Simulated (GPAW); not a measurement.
# ZrB (Pmm2) in GPAW: further runs, part 2 of 2

GPAW 26.7.0.

## (3) Band structure, PBE

run.py

```python
from ase import Atoms
from ase.dft.bandgap import bandgap
from ase.io import write
from ase.units import GPa
from gpaw import GPAW, PW

atoms = Atoms(['Zr', 'B'],
              cell=[[3.30628789, 0.0, 0.0],
                    [0.0, 3.35484189, 0.0],
                    [0.0, 0.0, 2.94334259]],
              scaled_positions=[[0.0, 0.5, 0.14302014],
                                [0.5, 0.0, 0.76846692]],
              pbc=True)

calc = GPAW(mode=PW(800),
            xc='PBE',
            kpts={'size': (7, 7, 8), 'gamma': True},
            occupations={'name': 'fermi-dirac', 'width': 0.05},
            nbands=17,
            convergence={'density': 1e-05, 'energy': 1e-05},
            maxiter=150,
            txt='gpaw.txt')
atoms.calc = calc
energy = atoms.get_potential_energy()
forces = atoms.get_forces()
stress = atoms.get_stress()
calc.write('gs.gpw')
write('result.traj', atoms)
print(f'Energy: {energy:.6f} eV')
print('Forces (eV/A):')
print(forces.round(4))
print('Stress (GPa):', (stress / GPa).round(3))
print('Fermi level:', round(calc.get_fermi_level(), 4), 'eV')
print(f'Gap: {bandgap(calc)[0]:.4f} eV, direct: {bandgap(calc, direct=True)[0]:.4f} eV')

path = atoms.cell.bandpath('GXSYGZURTZ,YT,UX,SR', npoints=100, eps=1e-4)
bs_calc = calc.fixed_density(kpts=path, symmetry='off', nbands=27,
                             convergence={'bands': 'CBM+6.0', 'eigenstates': 1e-6}, txt='bands.txt')
bs = bs_calc.band_structure()
bs.write('bs.json')
print(f'Gap on the path: {bandgap(bs_calc)[0]:.4f} eV')
```

Potentials or basis: GPAW PAW data sets (gpaw-data 1.2.1), pw.

Started as:

```console
> OMP_NUM_THREADS=1 python run.py
```

The run converged. Its results:

```yaml
Free_energy: -13.6353 eV
Pressure: -16.5 GPa
Largest_force: 0.182 eV/Å
Band_gap_along_the_path: none (metal or under the smearing width)
```

Forces in eV/Å, atoms in the order of the input:
```
Zr   0.000  0.000  0.182
B    0.000  0.000 -0.182
```

Stress tensor (GPa, compression positive):
```
-16.08   0.00   0.00
  0.00 -16.09   0.00
  0.00   0.00 -17.34
```

Levels at the corners of the path, in eV from the Fermi level:
| point | band 4 | band 5 | band 6 | band 7 | band 8 | band 9 | band 10 | band 11 | band 12 | band 13 |
| --- | --- | --- | --- | --- | --- | --- | --- | --- | --- | --- |
| Γ | -26.22 | -8.75 | -1.62 | -1.27 | 1.53 | 1.73 | 3.27 | 4.62 | 4.63 | 4.71 |
| X | -26.50 | -5.61 | -4.06 | -0.53 | -0.32 | 0.00 | 3.85 | 6.29 | 6.29 | 6.72 |
| S | -26.48 | -5.77 | -1.75 | -1.53 | 0.60 | 0.89 | 1.32 | 4.14 | 4.48 | 5.71 |
| Y | -26.19 | -6.19 | -4.55 | -1.03 | -0.79 | 1.89 | 4.61 | 4.65 | 5.76 | 7.99 |
| Γ | -26.22 | -8.75 | -1.62 | -1.27 | 1.53 | 1.73 | 3.27 | 4.62 | 4.63 | 4.71 |
| Z | -26.19 | -6.28 | -4.58 | -0.84 | -0.82 | 1.90 | 4.32 | 4.70 | 5.78 | 7.98 |
| U | -26.47 | -5.82 | -1.81 | -1.55 | 0.50 | 1.07 | 1.42 | 4.29 | 4.62 | 5.52 |
| R | -26.80 | -4.19 | -3.47 | -3.43 | -2.22 | 5.06 | 5.11 | 5.23 | 6.23 | 7.46 |
| T | -26.16 | -6.74 | -1.66 | -1.60 | -1.05 | 3.22 | 3.30 | 4.05 | 4.91 | 6.85 |
| Z | -26.19 | -6.28 | -4.58 | -0.84 | -0.82 | 1.90 | 4.32 | 4.70 | 5.78 | 7.98 |
| Y | -26.19 | -6.19 | -4.55 | -1.03 | -0.79 | 1.89 | 4.61 | 4.65 | 5.76 | 7.99 |
| T | -26.16 | -6.74 | -1.66 | -1.60 | -1.05 | 3.22 | 3.30 | 4.05 | 4.91 | 6.85 |
| U | -26.47 | -5.82 | -1.81 | -1.55 | 0.50 | 1.07 | 1.42 | 4.29 | 4.62 | 5.52 |
| X | -26.50 | -5.61 | -4.06 | -0.53 | -0.32 | 0.00 | 3.85 | 6.29 | 6.29 | 6.72 |
| S | -26.48 | -5.77 | -1.75 | -1.53 | 0.60 | 0.89 | 1.32 | 4.14 | 4.48 | 5.71 |
| R | -26.80 | -4.19 | -3.47 | -3.43 | -2.22 | 5.06 | 5.11 | 5.23 | 6.23 | 7.46 |

## (4) Band structure, BLYP

Changes to run.py since step 3:

```diff
@@ -4,3 +4,5 @@
 from ase.units import GPa
-from gpaw import GPAW, PW
+from gpaw import GPAW, PW, setup_paths
+
+setup_paths.insert(0, '.')
 
@@ -15,3 +17,3 @@
 calc = GPAW(mode=PW(800),
-            xc='PBE',
+            xc='BLYP',
             kpts={'size': (7, 7, 8), 'gamma': True},
@@ -20,2 +22,3 @@
             convergence={'density': 1e-05, 'energy': 1e-05},
+            eigensolver='davidson',
             maxiter=150,
```

Potentials or basis: PAW data sets generated in the run's folder for this functional, pw.

Started as:

```console
> gpaw-setup -f BLYP B Zr
> OMP_NUM_THREADS=1 python run.py
```

It converged, with:

| Property | Result |
| --- | --- |
| Free energy | -11.7308 eV |
| Pressure | -11.9 GPa |
| Band gap along the path | none (metal or under the smearing width) |

Stress tensor (GPa, compression positive):
```
-11.18   0.00   0.00
  0.00 -11.40   0.00
  0.00   0.00 -13.07
```

Levels at the corners of the path, in eV from the Fermi level:
| point | band 6 | band 7 | band 8 | band 9 | band 10 | band 11 |
| --- | --- | --- | --- | --- | --- | --- |
| Γ | -1.62 | -1.16 | 1.51 | 1.71 | 3.20 | 4.56 |
| X | -3.89 | -0.53 | -0.33 | 0.05 | 3.76 | 6.16 |
| S | -1.61 | -1.45 | 0.75 | 0.84 | 1.33 | 4.06 |
| Y | -4.39 | -1.04 | -0.80 | 1.88 | 4.50 | 4.57 |
| Γ | -1.62 | -1.16 | 1.51 | 1.71 | 3.20 | 4.56 |
| Z | -4.42 | -0.85 | -0.83 | 1.89 | 4.21 | 4.62 |
| U | -1.67 | -1.47 | 0.65 | 1.02 | 1.42 | 4.20 |
| R | -3.37 | -3.33 | -2.19 | 5.11 | 5.20 | 5.24 |
| T | -1.52 | -1.46 | -1.04 | 3.22 | 3.30 | 3.93 |
| Z | -4.42 | -0.85 | -0.83 | 1.89 | 4.21 | 4.62 |
| Y | -4.39 | -1.04 | -0.80 | 1.88 | 4.50 | 4.57 |
| T | -1.52 | -1.46 | -1.04 | 3.22 | 3.30 | 3.93 |
| U | -1.67 | -1.47 | 0.65 | 1.02 | 1.42 | 4.20 |
| X | -3.89 | -0.53 | -0.33 | 0.05 | 3.76 | 6.16 |
| S | -1.61 | -1.45 | 0.75 | 0.84 | 1.33 | 4.06 |
| R | -3.37 | -3.33 | -2.19 | 5.11 | 5.20 | 5.24 |

## (5) Band structure, AM05

Changes to run.py since step 4:

```diff
@@ -17,3 +17,3 @@
 calc = GPAW(mode=PW(800),
-            xc='BLYP',
+            xc='AM05',
             kpts={'size': (7, 7, 8), 'gamma': True},
@@ -22,3 +22,2 @@
             convergence={'density': 1e-05, 'energy': 1e-05},
-            eigensolver='davidson',
             maxiter=150,
```

Started as:

```console
> gpaw-setup -f AM05 B Zr
> OMP_NUM_THREADS=1 python run.py
```

Results (log left out):

```
Free energy             : -14.1247 eV
Pressure                : -20.3 GPa
Largest force           : 0.227 eV/Å
Band gap along the path : none (metal or under the smearing width)
```

Forces on the atoms (eV/Å):
```
Zr   0.000  0.000  0.227
B    0.000  0.000 -0.227
```

Stress tensor (GPa, compression positive):
```
-19.88   0.00   0.00
  0.00 -19.82   0.00
  0.00   0.00 -21.25
```

Levels at the corners of the path, in eV from the Fermi level:
```
point  band 5  band 6  band 7  band 8  band 9  band 10  band 11  band 12
    Γ   -8.76   -1.62   -1.33    1.55    1.75     3.28     4.63     4.65
    X   -5.57   -4.11   -0.54   -0.33   -0.04     3.87     6.33     6.33
    S   -5.74   -1.78   -1.55    0.53    0.90     1.29     4.19     4.50
    Y   -6.15   -4.61   -1.02   -0.79    1.88     4.64     4.65     5.77
    Γ   -8.76   -1.62   -1.33    1.55    1.75     3.28     4.63     4.65
    Z   -6.24   -4.64   -0.84   -0.82    1.88     4.34     4.70     5.79
    U   -5.80   -1.84   -1.57    0.44    1.09     1.39     4.34     4.64
    R   -4.15   -3.51   -3.47   -2.19    5.00     5.05     5.26     6.28
    T   -6.71   -1.69   -1.62   -1.07    3.20     3.28     4.10     4.93
    Z   -6.24   -4.64   -0.84   -0.82    1.88     4.34     4.70     5.79
    Y   -6.15   -4.61   -1.02   -0.79    1.88     4.64     4.65     5.77
    T   -6.71   -1.69   -1.62   -1.07    3.20     3.28     4.10     4.93
    U   -5.80   -1.84   -1.57    0.44    1.09     1.39     4.34     4.64
    X   -5.57   -4.11   -0.54   -0.33   -0.04     3.87     6.33     6.33
    S   -5.74   -1.78   -1.55    0.53    0.90     1.29     4.19     4.50
    R   -4.15   -3.51   -3.47   -2.19    5.00     5.05     5.26     6.28
```

## (6) Band structure, PW91

Changes to run.py since step 5:

```diff
@@ -17,3 +17,3 @@
 calc = GPAW(mode=PW(800),
-            xc='AM05',
+            xc='GGA_X_PW91+GGA_C_PW91',
             kpts={'size': (7, 7, 8), 'gamma': True},
```

Potentials or basis: PAW data sets generated in the run's folder for this functional, pw.

Started as:

```console
> gpaw-setup -f GGA_X_PW91+GGA_C_PW91 B Zr
> OMP_NUM_THREADS=1 python run.py
```

It converged, with:

```yaml
Free_energy: -13.6198 eV
Pressure: -16.5 GPa
Largest_force: 0.136 eV/Å
Band_gap_along_the_path: none (metal or under the smearing width)
```

Forces in eV/Å, atoms in the order of the input:
```
Zr   0.000  0.000  0.136
B    0.000  0.000 -0.136
```

Stress tensor (GPa, compression positive):
```
-15.94   0.00   0.00
  0.00 -15.99   0.00
  0.00   0.00 -17.44
```

Levels at the corners of the path, in eV from the Fermi level:
| point | band 4 | band 5 | band 6 | band 7 | band 8 | band 9 | band 10 | band 11 | band 12 | band 13 |
| --- | --- | --- | --- | --- | --- | --- | --- | --- | --- | --- |
| Γ | -26.24 | -8.73 | -1.62 | -1.25 | 1.53 | 1.73 | 3.26 | 4.62 | 4.62 | 4.69 |
| X | -26.52 | -5.60 | -4.03 | -0.53 | -0.33 | 0.01 | 3.83 | 6.27 | 6.27 | 6.70 |
| S | -26.50 | -5.75 | -1.72 | -1.51 | 0.62 | 0.88 | 1.32 | 4.12 | 4.47 | 5.69 |
| Y | -26.21 | -6.18 | -4.52 | -1.03 | -0.79 | 1.89 | 4.59 | 4.63 | 5.76 | 7.96 |
| Γ | -26.24 | -8.73 | -1.62 | -1.25 | 1.53 | 1.73 | 3.26 | 4.62 | 4.62 | 4.69 |
| Z | -26.21 | -6.26 | -4.55 | -0.84 | -0.82 | 1.89 | 4.30 | 4.68 | 5.78 | 7.95 |
| U | -26.49 | -5.81 | -1.78 | -1.53 | 0.53 | 1.06 | 1.41 | 4.27 | 4.61 | 5.50 |
| R | -26.81 | -4.19 | -3.45 | -3.41 | -2.21 | 5.09 | 5.13 | 5.21 | 6.21 | 7.49 |
| T | -26.18 | -6.73 | -1.63 | -1.57 | -1.05 | 3.22 | 3.30 | 4.03 | 4.88 | 6.82 |
| Z | -26.21 | -6.26 | -4.55 | -0.84 | -0.82 | 1.89 | 4.30 | 4.68 | 5.78 | 7.95 |
| Y | -26.21 | -6.18 | -4.52 | -1.03 | -0.79 | 1.89 | 4.59 | 4.63 | 5.76 | 7.96 |
| T | -26.18 | -6.73 | -1.63 | -1.57 | -1.05 | 3.22 | 3.30 | 4.03 | 4.88 | 6.82 |
| U | -26.49 | -5.81 | -1.78 | -1.53 | 0.53 | 1.06 | 1.41 | 4.27 | 4.61 | 5.50 |
| X | -26.52 | -5.60 | -4.03 | -0.53 | -0.33 | 0.01 | 3.83 | 6.27 | 6.27 | 6.70 |
| S | -26.50 | -5.75 | -1.72 | -1.51 | 0.62 | 0.88 | 1.32 | 4.12 | 4.47 | 5.69 |
| R | -26.81 | -4.19 | -3.45 | -3.41 | -2.21 | 5.09 | 5.13 | 5.21 | 6.21 | 7.49 |

## (7) Summary

| level | potentials or basis | eigensolver | pressure (GPa) | largest force (eV/Å) |
| --- | --- | --- | --- | --- |
| LDA | the program's PAW data sets (release 1.2.1) made for this functional, pw | - | -22.6 | 0.10 |
| PBE | GPAW PAW data sets (gpaw-data 1.2.1), pw | - | -16.5 | 0.18 |
| BLYP | PAW data sets generated in the run's folder for this functional, pw | davidson | -11.9 | - |
| AM05 | PAW data sets generated in the run's folder for this functional, pw | - | -20.3 | 0.23 |
| PW91 | PAW data sets generated in the run's folder for this functional, pw | - | -16.5 | 0.14 |

Alike in all rows: task band structure; no spin polarisation; cell as given; k mesh 7 × 7 × 8; cutoff (eV) 800; smearing fermi-dirac 0.05 eV.

Absolute energies hang on the potentials; compare differences alone.
